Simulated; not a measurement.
## Relaxing Al3C

All numbers below come from DFT PBE, scalar-relativistic, plane waves, PAW. Cutoff 420 eV, Γ-centred k mesh, Gaussian smearing, no spin polarisation in the final step.

The start puts Al3C on the Na3As structure type (P6_3/mmc, No. 194), with C in place of As, Al in place of Na, at a guessed volume.

```yaml
crystal:
  lattice:
    - [4.31912, 0.00000, 0.00000]
    - [-2.15956, 3.74047, 0.00000]
    - [0.00000, 0.00000, 7.54561]
  atoms:
    - { symbol: Al, position: [0.00000, 0.00000, 0.25000] }
    - { symbol: Al, position: [0.00000, 0.00000, 0.75000] }
    - { symbol: Al, position: [0.33333, 0.66667, 0.58330] }
    - { symbol: Al, position: [0.66667, 0.33333, 0.08330] }
    - { symbol: Al, position: [0.33333, 0.66667, 0.91670] }
    - { symbol: Al, position: [0.66667, 0.33333, 0.41670] }
    - { symbol: C, position: [0.33333, 0.66667, 0.25000] }
    - { symbol: C, position: [0.66667, 0.33333, 0.75000] }
```

Cell and atoms relax at zero pressure; the relaxation can't lower the symmetry of the start. After a coarse first stage the cell is made exact in the group found at 0.06 Å.

Energies over the elements count from the elements' standard structures at the same level, with no empirical corrections.

(1) Describe the relaxed structure.

(2) What are its volume, energy, density and gap?

## Answers

(1) It keeps P6_3/mmc (No. 194). The result has the Na3As structure. Conventional cell: a = 4.468 Å, c = 6.680 Å. Al on Wyckoff site b (2 atoms of the primitive cell) has 3 C at 2.58 Å and 6 Al at 2.91 Å; around Al on Wyckoff site f (4 atoms of the primitive cell) lie 1 C at 1.99 Å; C has 2 Al at 1.99 Å.

```xyz
8
Lattice="4.4678 0.0000 0.0000 -2.2339 3.8692 0.0000 0.0000 0.0000 6.6801" Properties=species:S:1:pos:R:3 pbc="T T T"
Al    0.0000    0.0000    1.6700
Al    0.0000    0.0000    5.0101
Al    0.0000    2.5795    3.6646
Al    2.2339    1.2897    0.3245
Al    0.0000    2.5795    6.3556
Al    2.2339    1.2897    3.0155
C     0.0000    2.5795    1.6700
C     2.2339    1.2897    5.0101
```

(2) The volume per atom is 14.43 Å³, the density is 2.67 g/cm³ and the energy over the elements is 0.88 eV/atom. The gap on the 12×12×6 mesh is 0 eV (a metal).

The final run used a 12×12×6 mesh on its 8-atom cell and 0.10 eV smearing. The k mesh leaves about 4 meV/atom of noise in metals. A structure relaxed within its symmetry needn't be a true minimum.

Cost: 4 runs of about 2.8 core-minutes in all, on Arm Neoverse V1 (shared hosts).